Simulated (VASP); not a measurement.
# Si49H20 in VASP: further runs

Aim: see how the results for Si49H20 move with the level of theory and the settings. Levels: PBE+D3(BJ), PBE, RPBE. Tasks: relaxation of the atoms, single point.

Everything below comes from runs of VASP 6.6.1. Logs are shortened: lines on timing, memory, paths and dates and some standing lists are left out, and cuts for length are marked.

**1. The slab as given**

The cell holds a slab with vacuum, 69 atoms: a = 10.862 Å, b = 10.862 Å, c = 23.428 Å, α = 90.00°, β = 90.00°, γ = 90.00°.

The cell was built by a generator and needn't be a form met in nature.

**2. Relaxation of the atoms, PBE+D3(BJ)**

INCAR reads:

```
PREC = Accurate
ENCUT = 400
EDIFF = 1E-7
ISMEAR = 0
SIGMA = 0.05
LREAL = Auto
LASPH = True
NELM = 60
ALGO = Fast
ISIF = 2
LWAVE = False
LCHARG = False
GGA = PE
IVDW = 12
IBRION = 2
NSW = 120
EDIFFG = -0.03
ISYM = 0
NCORE = 4
```

KPOINTS reads:

```
regular mesh
0
Gamma
  1 1 1
```

POSCAR reads:

```
Si49H20
1.0
    7.6805938572      7.6805938572      0.0000000000
   -7.6805938572      7.6805938572      0.0000000000
    0.0000000000      0.0000000000     23.4276500000
Si H
49 20
Selective dynamics
Direct
    0.7005149941      0.2994850059      0.4169282877  T T T
    0.7994850059      0.7005149941      0.4169282877  T T T
    0.0494850059      0.9505149941      0.4310142076  T T T
    0.2994850059      0.2005149941      0.4169282877  T T T
    0.9505149941      0.5494850059      0.4451001274  T T T
    0.2005149941      0.7994850059      0.4310142076  T T T
    0.4505149941      0.0494850059      0.4451001274  T T T
    0.5494850059      0.4505149941      0.4451001274  T T T
    0.8750000000      0.3750000000      0.3773276449  T T T
    0.8750000000      0.8750000000      0.3773276449  T T T
    0.1250000000      0.1250000000      0.3773276449  T T T
    0.3750000000      0.3750000000      0.3773276449  T T T
    0.1250000000      0.6250000000      0.3773276449  T T T
    0.3750000000      0.8750000000      0.3773276449  T T T
    0.6250000000      0.1250000000      0.3773276449  T T T
    0.6250000000      0.6250000000      0.3773276449  T T T
    0.0000000000      0.2500000000      0.3193726217  T T T
    0.0000000000      0.7500000000      0.3193726217  T T T
    0.2500000000      0.0000000000      0.3193726217  T T T
    0.5000000000      0.2500000000      0.3193726217  T T T
    0.2500000000      0.5000000000      0.3193726217  T T T
    0.5000000000      0.7500000000      0.3193726217  T T T
    0.7500000000      0.0000000000      0.3193726217  T T T
    0.7500000000      0.5000000000      0.3193726217  T T T
    0.8750000000      0.1250000000      0.2614175984  T T T
    0.8750000000      0.6250000000      0.2614175984  T T T
    0.1250000000      0.8750000000      0.2614175984  T T T
    0.3750000000      0.1250000000      0.2614175984  T T T
    0.1250000000      0.3750000000      0.2614175984  T T T
    0.3750000000      0.6250000000      0.2614175984  T T T
    0.6250000000      0.8750000000      0.2614175984  T T T
    0.6250000000      0.3750000000      0.2614175984  T T T
    0.7500000000      0.2500000000      0.2034625752  T T T
    0.7500000000      0.7500000000      0.2034625752  T T T
    0.0000000000      0.0000000000      0.2034625752  T T T
    0.2500000000      0.2500000000      0.2034625752  T T T
    0.0000000000      0.5000000000      0.2034625752  T T T
    0.2500000000      0.7500000000      0.2034625752  T T T
    0.5000000000      0.0000000000      0.2034625752  T T T
    0.5000000000      0.5000000000      0.2034625752  T T T
    0.8750000000      0.3750000000      0.1455075520  F F F
    0.8750000000      0.8750000000      0.1455075520  F F F
    0.1250000000      0.1250000000      0.1455075520  F F F
    0.3750000000      0.3750000000      0.1455075520  F F F
    0.1250000000      0.6250000000      0.1455075520  F F F
    0.3750000000      0.8750000000      0.1455075520  F F F
    0.6250000000      0.1250000000      0.1455075520  F F F
    0.6250000000      0.6250000000      0.1455075520  F F F
    0.2509434474      0.7490565526      0.5198180027  T T T
    0.9516281893      0.2983718107      0.1067115140  F F F
    0.7983718107      0.4516281893      0.1067115140  F F F
    0.9516281893      0.7983718107      0.1067115140  F F F
    0.7983718107      0.9516281893      0.1067115140  F F F
    0.2016281893      0.0483718107      0.1067115140  F F F
    0.0483718107      0.2016281893      0.1067115140  F F F
    0.4516281893      0.2983718107      0.1067115140  F F F
    0.2983718107      0.4516281893      0.1067115140  F F F
    0.2016281893      0.5483718107      0.1067115140  F F F
    0.0483718107      0.7016281893      0.1067115140  F F F
    0.4516281893      0.7983718107      0.1067115140  F F F
    0.2983718107      0.9516281893      0.1067115140  F F F
    0.7016281893      0.0483718107      0.1067115140  F F F
    0.5483718107      0.2016281893      0.1067115140  F F F
    0.7016281893      0.5483718107      0.1067115140  F F F
    0.5483718107      0.7016281893      0.1067115140  F F F
    0.3791136383      0.7826398652      0.5304470292  T T T
    0.1712921504      0.8147996604      0.5597410100  T T T
    0.2356018726      0.6165526874      0.5276910777  T T T
    0.0172289682      0.9827710318      0.4878166351  T T T
```

Potentials or basis: VASP PAW PBE potentials, release 64 (Si, H).

The run is started by

```bash
$ cat potpaw_PBE.64/Si/POTCAR potpaw_PBE.64/H/POTCAR > POTCAR
$ mpirun -np 8 vasp_gam > vasp.out
```

OUTCAR:

```text
PREC = Accurate
   ENCUT = 400
   EDIFF = 1E-7
   ISMEAR = 0
   LREAL = Auto
   LASPH = True
   NELM = 60
   ISIF = 2
   GGA = PE
   IVDW = 12
   IBRION = 2
   NSW = 120
   EDIFFG = -0.03
   ISYM = 0
 IVDW          = 12

 ion  position               nearest neighbor table
   1  0.701  0.299  0.417-   9 2.26  15 2.26   8 2.41
   2  0.799  0.701  0.417-  10 2.26  16 2.26   5 2.41
   3  0.049  0.951  0.431-  69 1.42   6 2.32  11 2.42  10 2.42
   4  0.299  0.201  0.417-  11 2.26  12 2.26   7 2.41
   5  0.951  0.549  0.445-   2 2.41   9 2.60  13 2.60
   6  0.201  0.799  0.431-  49 2.22   3 2.32  14 2.42  13 2.42
   7  0.451  0.049  0.445-   4 2.41  14 2.60  15 2.60
   8  0.549  0.451  0.445-   1 2.41  12 2.60  16 2.60
   9  0.875  0.375  0.377-   1 2.26  17 2.35  24 2.35   5 2.60
  10  0.875  0.875  0.377-   2 2.26  18 2.35  23 2.35   3 2.42
  11  0.125  0.125  0.377-   4 2.26  17 2.35  19 2.35   3 2.42
  12  0.375  0.375  0.377-   4 2.26  20 2.35  21 2.35   8 2.60
  13  0.125  0.625  0.377-  18 2.35  21 2.35   6 2.42   5 2.60
  14  0.375  0.875  0.377-  19 2.35  22 2.35   6 2.42   7 2.60
[... 38 lines left out ...]
  53  0.798  0.952  0.107-  42 1.49
  54  0.202  0.048  0.107-  43 1.49
  55  0.048  0.202  0.107-  43 1.49
[... 12 lines left out ...]
  68  0.236  0.617  0.528-  49 1.46
  69  0.017  0.983  0.488-   3 1.42

IMPORTANT INFORMATION: All symmetrisations will be switched off!
NOSYMM: (Re-)initialisation of all symmetry stuff for point group C_1.

----------------------------------------------------------------------------------------

                                     Primitive cell

  volume of cell :    2764.0655

  direct lattice vectors                    reciprocal lattice vectors
     7.680593857  7.680593857  0.000000000     0.065099133  0.065099133  0.000000000
    -7.680593857  7.680593857  0.000000000    -0.065099133  0.065099133  0.000000000
     0.000000000  0.000000000 23.427650000     0.000000000  0.000000000  0.042684606

  length of vectors
    10.862000000 10.862000000 23.427650000     0.092064077  0.092064077  0.042684606

  position of ions in fractional coordinates (direct lattice)
     0.700514994  0.299485006  0.416928288
     0.799485006  0.700514994  0.416928288
     0.049485006  0.950514994  0.431014208
     0.299485006  0.200514994  0.416928288
     0.950514994  0.549485006  0.445100127
     0.200514994  0.799485006  0.431014208
[... 61 lines left out ...]
     0.235601873  0.616552687  0.527691078
     0.017228968  0.982771032  0.487816635

  ion indices of the primitive-cell ions
   primitive index   ion index
                 1           1
                 2           2
                 3           3
                 4           4
                 5           5
                 6           6
[... 61 lines left out ...]
                68          68
                69          69

----------------------------------------------------------------------------------------

 KPOINTS: regular mesh

Automatic generation of k-mesh.
 Grid dimensions read from file:
 generate k-points for:    1    1    1

 Generating k-lattice:

  Cartesian coordinates                     Fractional coordinates (reciprocal lattice)
     0.065099133  0.065099133  0.000000000     1.000000000  0.000000000  0.000000000
    -0.065099133  0.065099133  0.000000000     0.000000000  1.000000000  0.000000000
     0.000000000  0.000000000  0.042684606     0.000000000  0.000000000  1.000000000

  Length of vectors
     0.092064077  0.092064077  0.042684606

  Shift w.r.t. Gamma in fractional coordinates (k-lattice)
     0.000000000  0.000000000  0.000000000

 Subroutine IBZKPT returns following result:
 ===========================================

 Found      1 irreducible k-points:

 Following reciprocal coordinates:
            Coordinates               Weight
  0.000000  0.000000  0.000000      1.000000
   k-points           NKPTS =      1   k-points in BZ     NKDIM =      1   number of bands    NBANDS=    144
   number of dos      NEDOS =    301   number of ions     NIONS =     69
   total plane-waves  NPLWV = 829440
   dimension x,y,z NGX =    72 NGY =   72 NGZ =  160
   dimension x,y,z NGXF=   144 NGYF=  144 NGZF=  320
   ions per type =              49  20
   NGX,Y,Z   is equivalent  to a cutoff of  11.02, 11.02, 11.35 a.u.
   NGXF,Y,Z  is equivalent  to a cutoff of  22.04, 22.04, 22.71 a.u.
 SYSTEM =  unknown system
   PREC   = accura    normal or accurate (medium, high low for compatibility)
   ISTART =      0    job   : 0-new  1-cont  2-samecut
   ICHARG =      2    charge: 1-file 2-atom 10-const
   ISPIN  =      1    spin polarized calculation?
   LNONCOLLINEAR =      F non collinear calculations
   LSORBIT =      F    spin-orbit coupling
   LASPH  =      T    aspherical Exc in radial PAW
   ENCUT  =  400.0 eV  29.40 Ry    5.42 a.u.  17.71 17.71 38.20*2*pi/ulx,y,z
   NELM   =     60;   NELMIN=  2; NELMDL= -5     # of ELM steps
   EDIFF  = 0.1E-06   stopping-criterion for ELM
   LREAL  =      T    real-space projection
   EDIFFG = -.3E-01   stopping-criterion for IOM
   NSW    =    120    number of steps for IOM
   IBRION =      2    ionic relax: 0-MD 1-quasi-New 2-CG
   NFREE  =      1    steps in history (QN), initial steepest desc. (CG)
   ISIF   =      2    stress and relaxation
   ISYM   =      0    0-nonsym 1-usesym 2-fastsym
   POTIM  = 0.5000    time-step for ionic-motion
   TEBEG  =    0.0;   TEEND  =   0.0 temperature during run
   PSTRESS=    0.0 pullay stress
   NELECT =     216.0000    total number of electrons
   NUPDOWN=      -1.0000    fix difference up-down
   EMIN   =  10.00;   EMAX   =-10.00  energy-range for DOS
   EFERMI =   0.00;   METHOD = LEGACY
   ISMEAR =     0;   SIGMA  =   0.05  broadening in eV -4-tet -1-fermi 0-gaus
   EFERMI_NEDOS =   21; number of points for ismear=-14 and -15
   IALGO  =     68    algorithm
   IMIX   =      4    mixing-type and parameters
     AMIX     =   0.40;   BMIX     =  1.00
     AMIX_MAG =   1.60;   BMIX_MAG =  1.00
  volume/ion in A,a.u.               =      40.06       270.33
  Fermi-wavevector in a.u.,A,eV,Ry     =   0.699912  1.322641  6.665175  0.489877
  Thomas-Fermi vector in A             =   1.783921
   LORBIT       =      0    0 simple, 1 ext, 2 COOP (PROOUT), +10 PAW based schemes
   GGA     = PE    functional components
   LHFCALC =     F    Hartree Fock is set to
   AEXX    =    0.0000 exact exchange contribution
   IVDW    =    12    specifies the selected vdW correction
   LEPSILON=     F    determine dielectric tensor
   LRPA    =     F    only Hartree local field effects (RPA)
 conjugate gradient relaxation of ions
 non-spin polarized calculation
 RMM-DIIS sequential band-by-band and
 Gauss-broadening in eV      SIGMA  =   0.05
  energy-cutoff  :      400.00
  volume of cell :     2764.07
 maximum number of plane-waves:     25105
 NGX is ok and might be reduce to    70
   NGX = 35   NGY = 35   NGZ = 77

--------------------------------------- Ionic step        1  -------------------------------------------

 number of electron     215.9999946 magnetization

 Free energy of the ion-electron system (eV)
  ---------------------------------------------------
  ext. energy  EPLUGINS =         0.00000000
  ---------------------------------------------------
  free energy    TOTEN  =      -318.28543219 eV

  energy without entropy =     -318.26809593  energy(sigma->0) =     -318.27676406

------------------------ aborting loop because EDIFF is reached ----------------------------------------

 Edisp (eV)  -12.85461

 E8    (eV) :    -5.3478

  FORCE on cell =-STRESS in cart. coord.  units (eV):
  Direction    XX          YY          ZZ          XY          YZ          ZX
  --------------------------------------------------------------------------------------
  -------------------------------------------------------------------------------------
  Total      19.75434     0.64544    -5.48545    -0.01046    -0.02195     2.83055
  in kB      11.45051     0.37412    -3.17962    -0.00606    -0.01272     1.64071
  external pressure =        2.88 kB  Pullay stress =        0.00 kB
[... 298 lines left out ...]
  FREE ENERGIE OF THE ION-ELECTRON SYSTEM (eV)
  ---------------------------------------------------
  free  energy   TOTEN  =      -332.2651395228 eV

  energy  without entropy=     -332.2644461094  energy(sigma->0) =     -332.26479282

[... ionic steps 4 to 23 ...]

--------------------------------------- Ionic step       24  -------------------------------------------

 number of electron     215.9999971 magnetization

------------------------ aborting loop because EDIFF is reached ----------------------------------------

 Edisp (eV)  -12.82311

 E8    (eV) :    -5.3358
[... 203 lines left out ...]
  energy  without entropy=     -333.2677751331  energy(sigma->0) =     -333.26777513

--------------------------------------- Ionic step       26  -------------------------------------------

 number of electron     215.9999971 magnetization

 Free energy of the ion-electron system (eV)
  ---------------------------------------------------
  ext. energy  EPLUGINS =         0.00000000
  ---------------------------------------------------
  free energy    TOTEN  =      -320.44393489 eV

  energy without entropy =     -320.44393489  energy(sigma->0) =     -320.44393489

 E-fermi :  -0.8842     XC(G=0):  -4.2395

 val. band max:       -1.1251474624   @ k =   0.0000   0.0000   0.0000
 cond. band min:      -0.6240170401   @ k =   0.0000   0.0000   0.0000
 fundamental gap:      0.5011304223
 Fermi energy:        -0.8842357809

 k-point     1 :       0.0000    0.0000    0.0000
  band No.  band energies     occupation
      1     -12.5971      2.00000
      2     -11.7517      2.00000
      3     -11.7465      2.00000
      4     -11.7035      2.00000
      5     -11.3113      2.00000
      6     -11.3045      2.00000
[... 112 lines left out ...]
    119       1.0559      0.00000
    120       1.0856      0.00000
 [bands above 120 left out]

------------------------ aborting loop because EDIFF is reached ----------------------------------------

 Edisp (eV)  -12.82464

 E8    (eV) :    -5.3366

  FORCE on cell =-STRESS in cart. coord.  units (eV):
  Direction    XX          YY          ZZ          XY          YZ          ZX
  --------------------------------------------------------------------------------------
  -------------------------------------------------------------------------------------
  Total      16.02452     5.33694    -2.18225     0.00232    -0.03123     0.85786
  in kB       9.28854     3.09353    -1.26493     0.00134    -0.01810     0.49726
  external pressure =        3.71 kB  Pullay stress =        0.00 kB
[... 84 lines left out ...]
  FREE ENERGIE OF THE ION-ELECTRON SYSTEM (eV)
  ---------------------------------------------------
  free  energy   TOTEN  =      -333.2685761984 eV

  energy  without entropy=     -333.2685761984  energy(sigma->0) =     -333.26857620

 reached required accuracy - stopping structural energy minimisation
```

Run time: 21 min. Hardware: 8 MPI ranks of Intel Xeon 6975P-C (Granite Rapids), shared host; peak memory 0.39 GiB.

What came out:

```
Free energy                : -333.2686 eV
Energy gained by relaxing  : 30.8 meV/atom
Ionic steps                : 26
Band gap on the k mesh     : 0.50 eV, direct
Dispersion energy per atom : -0.186 eV
```

Step by step:
```csv
step,energy change (eV),largest force (eV/Å),pressure (GPa)
1,0.0000,2.2628,0.29
2,-1.0601,1.3337,0.12
3,-1.1251,2.0650,0.11
4,-1.6472,0.7664,0.11
5,-1.6660,0.7978,0.12
6,-1.8613,0.4077,0.19
7,-1.8916,0.5850,0.23
8,-1.9947,0.4547,0.27
9,-2.0026,0.7671,0.28
10,-2.0661,0.2931,0.30
11,-2.0661,0.2917,0.30
12,-2.0940,0.3172,0.29
13,-2.0963,0.3278,0.29
14,-2.1077,0.3397,0.30
15,-2.1077,0.3396,0.30
16,-2.1149,0.3526,0.31
17,-2.1149,0.3527,0.31
18,-2.1200,0.3610,0.32
19,-2.1203,0.3633,0.32
20,-2.1233,0.3626,0.33
21,-2.1233,0.3625,0.34
22,-2.1259,0.3615,0.35
23,-2.1262,0.3612,0.35
24,-2.1277,0.3615,0.36
25,-2.1277,0.3615,0.36
26,-2.1285,0.3578,0.37
```

[end of part 1 of 3]
